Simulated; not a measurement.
Structures of Mn3N: which is lowest?

Plane-wave DFT with scalar-relativistic PAW potentials, cutoff 420 eV, Γ-centred meshes chosen by cell and gap, Gaussian smearing with energies taken to zero width. Every cell was relaxed (cell and atoms) in a run of its own, within the symmetry of its start. Functional: PBE.

Relaxed structures (starts from databases or built by putting these elements on another compound's sites):
A. Fm-3m, 4 atoms in the computed cell, a = 5.392 Å; sites (symmetry × multiplicity) Mn -43m × 8 + m-3m × 4, N m-3m × 4; start: built
B. P6/mmm, 4 atoms in the computed cell, a = 3.713 Å, c = 3.753 Å; sites (symmetry × multiplicity) Mn -6m2 × 2 + 6/mmm × 1, N 6/mmm × 1; start: built

Task: Rank them by energy. Could pressure change the order?

Result:
| structure | group | E − E(lowest) (meV/atom) | V (Å³/atom) | gap on mesh (eV) |
| --- | --- | --- | --- | --- |
| B | P6/mmm | 0.0 | 11.20 | 0.00 |
| A | Fm-3m | 474 | 9.80 | 0.00 |

B is lowest, 474 meV/atom under A. A is denser by 1.41 Å³/atom, so pressure favours it: ΔE/ΔV, with ΔE in eV and 1 eV/Å³ = 160.2 GPa, gives about 54 GPa for equal enthalpy if both cells were rigid; at such pressures compression changes ΔV much, so this is a scale only. Other structures may lie lower than all of these, and vibrations aren't counted.

Magnetic cells started from one order each; another order can shift an energy by tens of meV per atom.

Time and hardware: of two timed runs behind this (PBE cell relaxation; inputs of 4 atoms), the shorter took 1.7 min of wall time and the longer 2.9 min, on one thread of Arm Neoverse V1. Launch command: `dft run input.yaml --threads 1 --pin off --max-ram 2560MiB --backend cpu --events-out ev --progress --plain --runs-dir out`. The hosts were shared with other jobs. The program was a development build.
